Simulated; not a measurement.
# Structure relaxation of InO2

Level of theory: DFT PBE, scalar-relativistic, plane waves, PAW. Cutoff 420 eV, Γ-centred k mesh, Gaussian smearing, no spin polarisation in the final step.

The start puts InO2 on the quartz structure type (P3_121, No. 152), with In in place of Si, at a guessed volume.

```yaml
crystal:
  lattice:
    - [5.15681, 0.00000, 0.00000]
    - [-2.57841, 4.46593, 0.00000]
    - [0.00000, 0.00000, 5.67323]
  atoms:
    - { symbol: In, position: [0.46500, 0.00000, 0.33333] }
    - { symbol: In, position: [0.00000, 0.46500, 0.66667] }
    - { symbol: In, position: [0.53500, 0.53500, 0.00000] }
    - { symbol: O, position: [0.41500, 0.27200, 0.21300] }
    - { symbol: O, position: [0.72800, 0.14300, 0.54633] }
    - { symbol: O, position: [0.85700, 0.58500, 0.87967] }
    - { symbol: O, position: [0.27200, 0.41500, 0.78700] }
    - { symbol: O, position: [0.14300, 0.72800, 0.45367] }
    - { symbol: O, position: [0.58500, 0.85700, 0.12033] }
```

Steps on the 6×6×4 mesh (9 atoms). 12 of 15 steps are shown, and the free energy counts from the last. Trial steps that were taken back and renewals of the plane-wave basis can be among the rows.

```
step  ΔF (meV/atom) V (Å³/atom) P (GPa) largest force component (eV/Å)
   1         2560.5        14.52   111.23                           6.552
   2         1213.8        16.69    51.95                           3.830
   4          282.6        18.59     0.93                           0.637
   5          221.0        17.86    -4.95                           0.153
   6          171.7        16.92    -5.09                           0.162
   7          124.2        16.04    -6.67                           0.257
   9           33.4        14.33    -2.03                           0.288
  10            8.3        13.38    -0.52                           0.097
  11            7.9        13.42     0.00                           0.050
  12            7.7        13.39     0.01                           0.001
  14            0.5        13.46     0.13                           0.008
  15            0.0        13.46     0.18                           0.008
```

A final relaxation ran on a 12×12×8 mesh. The relaxed crystal, P3_121 (No. 152):

Space group P3_121 (No. 152). a = 5.577 Å, b = 5.577 Å, c = 4.573 Å, α = 90.00°, β = 90.00°, γ = 120.00°
```json
{"atom": "In", "site": "3a", "symmetry": ".2.", "x": "0.3441", "y": "0.0000", "z": "0.3333"}
{"atom": "O", "site": "6c", "symmetry": "1", "x": "0.3166", "y": "0.3519", "z": "0.2558"}
```

```
Volume per atom          : 13.68 Å³
Density                  : 5.94 g/cm³
Energy over the elements : -0.74 eV/atom
Gap on the 12×12×8 mesh  : 0 eV (a metal)
```

Energies over the elements count from the elements' standard structures at the same level (O₂ as a molecule), with no empirical corrections.

The final run used a 12×12×8 mesh on its 9-atom cell and 0.10 eV smearing. For metals, differences of a few meV/atom aren't resolved.

Symmetry constrained the relaxation, so the result can be a saddle point.

Cost: 3 runs of about 15 core-minutes in all, on Intel Xeon Platinum 8259CL (Skylake/Cascade Lake) (shared hosts).